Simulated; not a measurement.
**Si₂Bi₂Se: computed properties**

Level of theory: DFT PBE, scalar-relativistic, plane waves, PAW.

Plane waves to 420 eV, a k mesh through Γ of 6×6×6 on the computed 10-atom cell and Gaussian smearing (0.01 eV); no spin polarisation.

The structure is relaxed at this level of theory with its symmetry kept, and needn't be the ground state of this composition.

```cif
data_structure
_symmetry_space_group_name_H-M 'Cmc2_1'
_symmetry_Int_Tables_number 36
_cell_length_a 12.1484
_cell_length_b 7.3348
_cell_length_c 7.0091
_cell_angle_alpha 90.000
_cell_angle_beta 90.000
_cell_angle_gamma 90.000
_cell_volume 624.56
loop_
_atom_site_label
_atom_site_type_symbol
_atom_site_symmetry_multiplicity
_atom_site_Wyckoff_symbol
_atom_site_fract_x
_atom_site_fract_y
_atom_site_fract_z
_atom_site_occupancy
Si1 Si 8 b 0.84313 0.14960 0.71777 1
Bi1 Bi 8 b 0.35490 0.29284 0.82986 1
Se1 Se 4 a 0.50000 0.79583 0.84234 1
```

* Space group: Cmc2_1 (No. 36)
* Volume per atom: 210.7 bohr³
* Formation energy from the elements' standard states (uncorrected): +0.095 eV/atom
* Kohn–Sham band gap: 0.05 eV, indirect from Γ to (0.344, -0.344, 0.247) (the valley at (0.500, 0.500, -0.179) lies within 0.03 eV, so the order isn't resolved)
* Orbital (Löwdin) character of the top 1 eV of the valence band: Bi 6p 45 %, Si 3p 24 %, Se 4p 23 %
* Orbital (Löwdin) character of the lowest 1 eV of the conduction band: Bi 6p 43 %, Si 3s 19 %, Si 3p 19 %, Se 4p 10 %, unprojected 6 %
* Electron masses at the edge by direction of the standard setting (m_e; one valley, along these axes only; no spin-orbit coupling): x: 0.13; y: 0.64; z: 0.70
* Hole masses at the edge by direction of the standard setting (m_e; one valley, along these axes only; no spin-orbit coupling): x: 0.041; y: 1.2; z: 1.2
* Bulk modulus: 19 GPa
* Its pressure derivative: 5.5
* Bader charge by site (e): Si (4 in the cell) 0.30, Bi (4 in the cell) 0.18, Se (2 in the cell) -0.97

Spin-orbit coupling is left out, which matters for the bands of heavy elements.

The cell was found from a proposed guess, not taken from experiment. Kohn–Sham gaps at this level usually fall short of measured ones. Löwdin shares on free-atom orbitals overweight diffuse shells in the empty bands.

Wall times with 10 atoms in the input, where recorded: PBE cell relaxation (2 runs), 32 s to 3.5 min each; PBE single point, 6 min. They ran on one thread of AMD EPYC 9R45 (Zen 5). Launch command: `dft run input.yaml --threads 1 --pin off --max-ram 2560MiB --backend cpu --events-out ev --progress --plain --runs-dir out`. This isn't a like-for-like benchmark. The hosts were shared, and the program was a development build.
